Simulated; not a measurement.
## Si chain started as a strip of triangles: one chain at several levels of theory

How many channels does the Si chain started as a strip of triangles carry, and how sure is the answer?

Calculated with an electronic-structure code; DFT PBE, plane waves, PAW; relaxation of a chain's period, in the first sound run; inputs show where later runs differ.

Most raw output is cut from this account.

## 1. The starting structure

The cell holds 2 atoms: 2 Si. Cell: a = 9.000 Å, b = 7.500 Å, c = 2.172 Å, α = 90.0°, β = 90.0°, γ = 90.0°. Vacuum lies along a and b. The structure's axis is c.

Coordinates:

```cif
data_structure
_symmetry_space_group_name_H-M 'P 1'
_symmetry_Int_Tables_number 1
_cell_length_a 9.0000
_cell_length_b 7.5000
_cell_length_c 2.1723
_cell_angle_alpha 90.000
_cell_angle_beta 90.000
_cell_angle_gamma 90.000
_cell_volume 146.63
loop_
_atom_site_label
_atom_site_type_symbol
_atom_site_fract_x
_atom_site_fract_y
_atom_site_fract_z
_atom_site_occupancy
Si1 Si 0.39689 0.50000 0.00000 1
Si2 Si 0.60311 0.50000 0.50000 1
```

## 2. Relaxation of atoms and period, level PBE, cutoff 420 eV

Band widths follow the bond lengths, so the chain is relaxed first. The atoms and the third cell vector are free; the box across stays fixed as vacuum. Moments are seeded so that a magnetic state can form if it lies lower. A Fermi-Dirac smearing is set since the result may be a metal. The pressure printed is a third of the stress's trace over the whole box, vacuum included; only the stress along the axis is relaxed.

Input file input.yaml:

```yaml
crystal:
  lattice:
    - [9.0, 0.0, 0.0]
    - [0.0, 7.5, 0.0]
    - [0.0, 0.0, 2.17227]
  atoms:
    - { symbol: Si, position: [0.396893333, 0.5, 0.0], spin: 0.3 }
    - { symbol: Si, position: [0.603106667, 0.5, 0.5], spin: 0.3 }
magnetization:
  spin_polarized: true
kpoints:
  mp_grid: { grid: [1, 1, 37] }
scf:
  occupations: { method: fermi_dirac, width: 0.05 }
hamiltonian:
  xc: pbe
relax:
  cell: { fix: [a, b, alpha, beta, gamma] }
  max_steps: 60
```

Launch:

```sh
$ dft run input.yaml --threads 4 --pin off --max-ram 8192MiB --backend cpu --events-out ev --progress --plain --runs-dir out
```

Run time: 13 s. Hardware: 4 threads of Arm Neoverse V1, shared host; peak memory 0.41 GiB.

Relaxation path:

```
step  energy less that of the first step (eV)  largest force component (eV/Å)  pressure (GPa)  volume (Å³)
   1                                   0.0000                          4.5247            7.47       146.63
   2                                  -0.8030                          1.9973            3.35       153.36
   3                                  -1.0746                          0.5584            1.15       158.86
   4                                  -1.1166                          0.0427            0.29       162.44
   5                                  -1.1290                          0.2331            0.16       164.55
   6                                  -1.1485                          0.2226           -0.06       167.27
   7                                  -1.1474                          0.1448           -0.17       169.64
   8                                  -1.1520                          0.0138           -0.06       168.15
   9                                  -1.1520                          0.0013           -0.04       168.08
 10*                                  -1.1559                          0.0026           -0.01       168.08
```

Relaxation steps marked * repeat the geometry before them on a plane-wave basis chosen anew for their cell, so energy and pressure can jump there. Relaxation step 7 was tried and not accepted.

The run keeps the 8 symmetry operations that it works with, so distortions that break them were not tested.

```
cell as run  before  after   change
      c (Å)   2.172  2.490  +14.6 %
```

The atoms that moved most (Å, along periodic axes as changes of fractional coordinates times the final cell, across vacuum about the mean position):

```
atom      dx     dy     dz  length
 Si1  -0.113  0.000  0.000   0.113
 Si2   0.113  0.000  0.000   0.113
```

Final coordinates:

```xyz
2
Lattice="9.0000 0.0000 0.0000 0.0000 7.5000 0.0000 0.0000 0.0000 2.4900" Properties=species:S:1:pos:R:3
Si    3.4591    3.7500    0.0000
Si    5.5409    3.7500    1.2450
```

Numbers from this step:

* energy at zero smearing: -1269.0953 eV
* cell length along the wire: 2.490 Å

The cell's length comes to 2.490 Å with no moment. That is +15 % against the start, more than a small adjustment.

The cell grew by 14.6 % in its periodic edges. First to last step the energy falls by 1.156 eV, across changes of basis; the largest move, 0.11 Å, is that of Si1 and 1 other atom alike.

## 3. The perfect wire, level PBE, cutoff 420 eV

This step: DFT PBE, plane waves, PAW; channels and complex bands of a perfect chain.

At the relaxed period the Bloch states of the perfect chain are found at each energy: those that move forward count the open channels, and those that decay describe how a disturbance dies away inside the wire itself. An energy step of 0.035 eV is under the 0.039 eV that the program asks for its thermal average at 300 K.

Input file input.yaml:

```yaml
crystal:
  lattice:
    - [9.0, 0.0, 0.0]
    - [0.0, 7.5, 0.0]
    - [0.0, 0.0, 2.4900367296]
  atoms:
    - { symbol: Si, position: [0.384339543, 0.5, 0.0] }
    - { symbol: Si, position: [0.615660457, 0.5, 0.5] }
kpoints:
  mp_grid: { grid: [1, 1, 33] }
  band_path: { path: ["Γ", Z], npoints: 60 }
scf:
  occupations: { method: fermi_dirac, width: 0.05 }
hamiltonian:
  xc: pbe
output:
  transmission:
    e_range: [-2, 2]
    de: 0.035
    kmesh: [1, 1]
    reduced_basis: true
    leads: [[0, 0]]
  dos: { projected: true, e_range: [-6, 4] }
  write_potential: true
  write_density: true
  volumetric_format: npy
  elf: true
```

Run time: 23 s. Hardware: 4 threads; peak memory 0.6 GiB; 82 s of CPU time.

Numbers from this step:

```yaml
energy_at_zero_smearing: -1269.0869 eV
channels_at_the_energy_nearest_the_fermi_level_one_spin: 4
conductance_of_the_lead_as_this_run_defines_it: 4.000 G₀
band_gap: 0 eV
```

Table of open channels of the lead, one spin by energy, zero at the Fermi level:

```
energy (eV)  open channels of the lead, one spin
      -2.00                                    4
      -1.90                                    4
      -1.79                                    4
      -1.69                                    4
      -1.58                                    4
      -1.48                                    4
      -1.37                                    4
      -1.23                                    4
      -1.12                                    4
      -1.02                                    4
      -0.92                                    4
      -0.81                                    4
      -0.70                                    4
      -0.60                                    4
      -0.49                                    4
      -0.39                                    4
      -0.28                                    4
      -0.18                                    4
      -0.07                                    4
      -0.01                                    4
       0.07                                    4
       0.17                                    4
       0.28                                    5
       0.38                                    5
       0.48                                    3
       0.59                                    3
       0.69                                    3
       0.80                                    3
       0.91                                    3
       1.01                                    3
       1.11                                    3
       1.22                                    3
       1.36                                    3
       1.47                                    5
       1.57                                    5
       1.68                                    5
       1.78                                    5
       1.89                                    5
       1.99                                    5
```

The slowest values at each energy, most degenerate partners merged, listed up to 1.5 1/Å. The Im kz of the slowest decaying states by energy, zero at the Fermi level:

```
energy (eV)  decay 1 (Å⁻¹)  decay 2 (Å⁻¹)  decay 3 (Å⁻¹)  decay 4 (Å⁻¹)
     -2.000          0.808           1.14           1.23           1.29
     -1.790          0.770           1.12           1.21           1.26
     -1.615          0.736           1.10           1.19           1.24
     -1.405          0.694           1.07           1.17           1.22
     -1.195          0.649           1.05           1.14           1.20
     -0.985          0.600           1.02           1.12           1.18
     -0.810          0.556          0.998           1.10           1.16
     -0.600          0.498          0.970           1.07           1.13
     -0.390          0.433          0.941           1.04           1.11
     -0.215          0.369          0.916           1.02           1.08
     -0.005          0.273          0.885          0.992           1.06
      0.205          0.113          0.853          0.962           1.03
      0.415          0.820          0.932           1.00           1.10
      0.590         0.0437          0.791          0.906          0.981
      0.800         0.0572          0.755          0.873          0.952
      1.010         0.0570          0.717          0.840          0.922
      1.185         0.0470          0.684          0.810          0.896
      1.395          0.642          0.773          0.865          0.974
      1.605          0.597          0.735          0.832          0.945
      1.815          0.548          0.693          0.797          0.915
```

Electronic bands along the path, in eV, zero at the Fermi level:

```
  point  band 1  band 2  band 3  band 4  band 5  band 6  band 7  band 8
      Γ  -11.45   -7.21   -2.94   -2.51    0.25    2.93    3.42    4.20
halfway  -10.01   -5.80   -1.55   -1.16    0.97    1.57    4.14    4.97
      Z   -5.80   -5.80   -1.60   -1.60    2.37    2.37    2.97    2.97
```

ELF in the ca plane at fractional y = 0.500, with atoms of Si within 0.2 Å of it. It is the smooth field of the valence electrons, not physical close to the nuclei.

Ten even steps from '_' (0.00) to '@' (0.94), each cell a mean:
```
__________________________
__________________________
______....::::::::....____
......::==++++++++==::....
::::==++##%%%%%%%%##++==::
==++**%%@@@@@@@@@@@@%%**++
**##%%@@@@@@@@@@@@@@@@%%##
##%%%%@@%%%%%%%%%%%%@@%%%%
##%%%%##++++####++++##%%%%
**####**==--====--==**####
****####**++====++**####**
##########################
****######********######**
----==++************++==--
##++==++############++==++
######%%%%%%####%%%%%%####
@@@@@@@@@@%%####%%@@@@@@@@
@@@@@@@@%%**++++**%%@@@@@@
@@@@%%##**==----==**##%%@@
##****==--::....::--==****
----::::..________..::::--
....____________________..
__________________________
__________________________
```
Columns run along c (2.5 Å), rows up along a (9.0 Å). Atoms in or near the plane, at fractional coordinates: Si at (0.00, 0.38), Si at (0.50, 0.62).

Electrostatic potential energy in the ca plane at fractional y = 0.500, with atoms of Si within 0.2 Å of it. With pseudopotentials it is smooth inside the atoms' cores, unlike the true potential.

Values in eV, 24 rows by 13 columns, each cell a mean:
```
  3   3   3   3   3   3   3   3   3   3   3   3   3
  3   3   3   3   3   3   3   3   3   3   3   3   3
  3   3   3   3   3   3   3   3   3   3   3   3   3
  3   3   3   3   3   3   2   2   3   3   3   3   3
  2   2   2   2   2   2   2   2   2   2   2   2   2
  2   1   1   0   0  -1  -2  -2  -1   0   0   1   1
  0  -1  -2  -4  -8 -11 -13 -13 -11  -8  -4  -2  -1
 -3  -4  -8 -16 -28 -39 -45 -45 -39 -28 -16  -8  -4
 -6  -8 -15 -32 -50 -61 -64 -64 -61 -50 -32 -15  -8
 -6  -8 -14 -31 -49 -60 -63 -63 -60 -49 -31 -14  -8
 -4  -5  -9 -16 -27 -37 -43 -43 -37 -27 -16  -9  -5
 -7  -7  -7  -8  -9 -11 -13 -13 -11  -9  -8  -7  -7
-27 -25 -20 -13  -8  -6  -5  -5  -6  -8 -13 -20 -25
-58 -55 -47 -32 -17  -9  -5  -5  -9 -17 -32 -47 -55
-64 -64 -59 -44 -24 -11  -7  -7 -11 -24 -44 -59 -64
-59 -57 -48 -33 -17  -8  -5  -5  -8 -17 -33 -48 -57
-27 -24 -18 -11  -6  -3  -2  -2  -3  -6 -11 -18 -24
 -5  -5  -4  -2  -1   0   1   1   0  -1  -2  -4  -5
  1   1   1   1   2   2   2   2   2   2   1   1   1
  2   2   2   2   2   3   3   3   3   2   2   2   2
  3   3   3   3   3   3   3   3   3   3   3   3   3
  3   3   3   3   3   3   3   3   3   3   3   3   3
  3   3   3   3   3   3   3   3   3   3   3   3   3
  3   3   3   3   3   3   3   3   3   3   3   3   3
```
Columns run along c (2.5 Å; values clipped at the 3rd and 97th percentile), rows up along a (9.0 Å). Atoms in or near the plane, at fractional coordinates: Si at (0.00, 0.38), Si at (0.50, 0.62).

Valence density in the ca plane at fractional y = 0.500, with atoms of Si within 0.2 Å of it. It is the smooth field of the valence electrons, not physical close to the nuclei.

Values in e/Å³, 24 rows by 13 columns, each cell a mean:
```
0.00 0.00 0.00 0.00 0.00 0.00 0.00 0.00 0.00 0.00 0.00 0.00 0.00
0.00 0.00 0.00 0.00 0.00 0.00 0.00 0.00 0.00 0.00 0.00 0.00 0.00
0.00 0.00 0.00 0.00 0.01 0.01 0.01 0.01 0.01 0.01 0.00 0.00 0.00
0.01 0.01 0.01 0.01 0.02 0.02 0.02 0.02 0.02 0.02 0.01 0.01 0.01
0.03 0.03 0.04 0.04 0.05 0.05 0.05 0.05 0.05 0.05 0.04 0.04 0.03
0.08 0.08 0.09 0.11 0.13 0.14 0.15 0.15 0.14 0.13 0.11 0.09 0.08
0.17 0.17 0.20 0.24 0.28 0.31 0.33 0.33 0.31 0.28 0.24 0.20 0.17
0.29 0.30 0.35 0.39 0.40 0.36 0.33 0.33 0.36 0.40 0.39 0.35 0.30
0.38 0.39 0.43 0.42 0.31 0.18 0.10 0.10 0.18 0.31 0.42 0.43 0.39
0.38 0.40 0.43 0.42 0.31 0.18 0.11 0.11 0.18 0.31 0.42 0.43 0.40
0.37 0.39 0.42 0.45 0.44 0.39 0.36 0.36 0.39 0.44 0.45 0.42 0.39
0.42 0.42 0.43 0.45 0.45 0.45 0.44 0.44 0.45 0.45 0.45 0.43 0.42
0.43 0.44 0.46 0.46 0.43 0.41 0.39 0.39 0.41 0.43 0.46 0.46 0.44
0.20 0.24 0.33 0.41 0.44 0.41 0.38 0.38 0.41 0.44 0.41 0.33 0.24
0.06 0.10 0.21 0.36 0.43 0.42 0.39 0.39 0.42 0.43 0.36 0.21 0.10
0.21 0.24 0.32 0.40 0.42 0.38 0.34 0.34 0.38 0.42 0.40 0.32 0.24
0.38 0.38 0.37 0.34 0.29 0.25 0.22 0.22 0.25 0.29 0.34 0.37 0.38
0.23 0.22 0.20 0.18 0.15 0.13 0.11 0.11 0.13 0.15 0.18 0.20 0.22
0.09 0.09 0.08 0.07 0.06 0.05 0.05 0.05 0.05 0.06 0.07 0.08 0.09
0.03 0.03 0.03 0.02 0.02 0.02 0.02 0.02 0.02 0.02 0.02 0.03 0.03
0.01 0.01 0.01 0.01 0.01 0.01 0.01 0.01 0.01 0.01 0.01 0.01 0.01
0.00 0.00 0.00 0.00 0.00 0.00 0.00 0.00 0.00 0.00 0.00 0.00 0.00
0.00 0.00 0.00 0.00 0.00 0.00 0.00 0.00 0.00 0.00 0.00 0.00 0.00
0.00 0.00 0.00 0.00 0.00 0.00 0.00 0.00 0.00 0.00 0.00 0.00 0.00
```
Columns run along c (2.5 Å), rows up along a (9.0 Å). Atoms in or near the plane, at fractional coordinates: Si at (0.00, 0.38), Si at (0.50, 0.62).

By hand: the program gives 4.5915 × 10^14 S/m² over the cell's cross-section of 67.50 Å² = 6.750 × 10^-19 m², so one cell conducts 3.099 × 10^-4 S. Divided by G0 = 2e²/h = 7.748 × 10^-5 S this is 4.00 G0, a resistance of 3.23 kΩ.

At the computed energy nearest the Fermi level there are 4 channels a spin, and the thermal average gives 4.00 G₀.

## 4. Relaxing the period

This step: DFT RPBE, plane waves, PAW; relaxation of a chain's period.

The relaxation is repeated under another functional. RPBE strengthens the exchange enhancement and tends to longer, weaker bonds than PBE.

Input file input.yaml:

```yaml
crystal:
  lattice:
    - [9.0, 0.0, 0.0]
    - [0.0, 7.5, 0.0]
    - [0.0, 0.0, 2.17227]
  atoms:
    - { symbol: Si, position: [0.396893333, 0.5, 0.0], spin: 0.3 }
    - { symbol: Si, position: [0.603106667, 0.5, 0.5], spin: 0.3 }
magnetization:
  spin_polarized: true
kpoints:
  mp_grid: { grid: [1, 1, 37] }
scf:
  occupations: { method: fermi_dirac, width: 0.05 }
hamiltonian:
  xc: rpbe
relax:
  cell: { fix: [a, b, alpha, beta, gamma] }
  max_steps: 60
```

Wall time 15 s (4 threads); peak memory 0.41 GiB; 56 s of CPU time.

The steps of the relaxation:

```
step  energy less that of the first step (eV)  largest force component (eV/Å)  pressure (GPa)  volume (Å³)
   1                                   0.0000                          4.6937            7.78       146.63
   2                                  -0.8710                          2.0472            3.49       153.69
   3                                  -1.1652                          0.5893            1.19       159.59
   4                                  -1.2203                          0.0428            0.48       164.04
   5                                  -1.2467                          0.1031           -0.43       171.20
   6                                  -1.2533                          0.1021           -0.04       168.59
   7                                  -1.2540                          0.0317           -0.03       169.10
   8                                  -1.2541                          0.0022           -0.03       168.97
  9*                                  -1.2579                          0.0034           -0.01       168.97
  10                                  -1.2579                          0.0008           -0.03       169.10
 11*                                  -1.2579                          0.0008           -0.03       169.10
```

Relaxation steps marked * repeat the geometry before them on a plane-wave basis chosen anew for their cell, so energy and pressure can jump there.

The run keeps the 8 symmetry operations that it works with, so distortions that break them were not tested.

```
cell as run  before  after   change
      c (Å)   2.172  2.505  +15.3 %
```

The atoms that moved most (Å, along periodic axes as changes of fractional coordinates times the final cell, across vacuum about the mean position):

```
atom      dx     dy     dz  length
 Si1  -0.118  0.000  0.000   0.118
 Si2   0.118  0.000  0.000   0.118
```

Final coordinates:

```
Si
1.0
     9.00000    0.00000    0.00000
     0.00000    7.50000    0.00000
     0.00000    0.00000    2.50515
Si
2
Direct
  0.38383 0.50000 0.00000
  0.61617 0.50000 0.50000
```

The cell's length comes to 2.505 Å, +0.6 % against the first run, with no moment. That is +15 % against the start, more than a small adjustment.

The cell grew by 15.3 % in its periodic edges. First to last step the energy falls by 1.258 eV, across changes of basis; the largest move, 0.12 Å, is that of Si1 and 1 other atom alike.

## 5. Bands of the perfect wire, level RPBE, cutoff 420 eV

This step: DFT RPBE, plane waves, PAW; channels and complex bands of a perfect chain.

The channels are counted again under RPBE, at the period that it gave.

Input file input.yaml:

```yaml
crystal:
  lattice:
    - [9.0, 0.0, 0.0]
    - [0.0, 7.5, 0.0]
    - [0.0, 0.0, 2.505154209]
  atoms:
    - { symbol: Si, position: [0.38383329, 0.5, 0.0] }
    - { symbol: Si, position: [0.61616671, 0.5, 0.5] }
kpoints:
  mp_grid: { grid: [1, 1, 32] }
  band_path: { path: ["Γ", Z], npoints: 60 }
scf:
  occupations: { method: fermi_dirac, width: 0.05 }
hamiltonian:
  xc: rpbe
output:
  transmission:
    e_range: [-2, 2]
    de: 0.035
    kmesh: [1, 1]
    reduced_basis: true
    leads: [[0, 0]]
  dos: { projected: true, e_range: [-6, 4] }
```

Run time: 24 s. Hardware: 4 threads; peak memory 0.62 GiB; 84 s of CPU time.

At the computed energy nearest the Fermi level there are 4 channels a spin, and the thermal average gives 4.00 G₀.

(Continued in part 2 of 3.)

[Logs are printed without paths, hosts, clocks, repeated set-up lines and the standing remarks that a program may print on its own settings, such as how far it seeks lower states.]

[Hosts, paths, dates, database ids (printed as entryN), source tags and the programs' standing remarks are cut or masked in the printed files.]
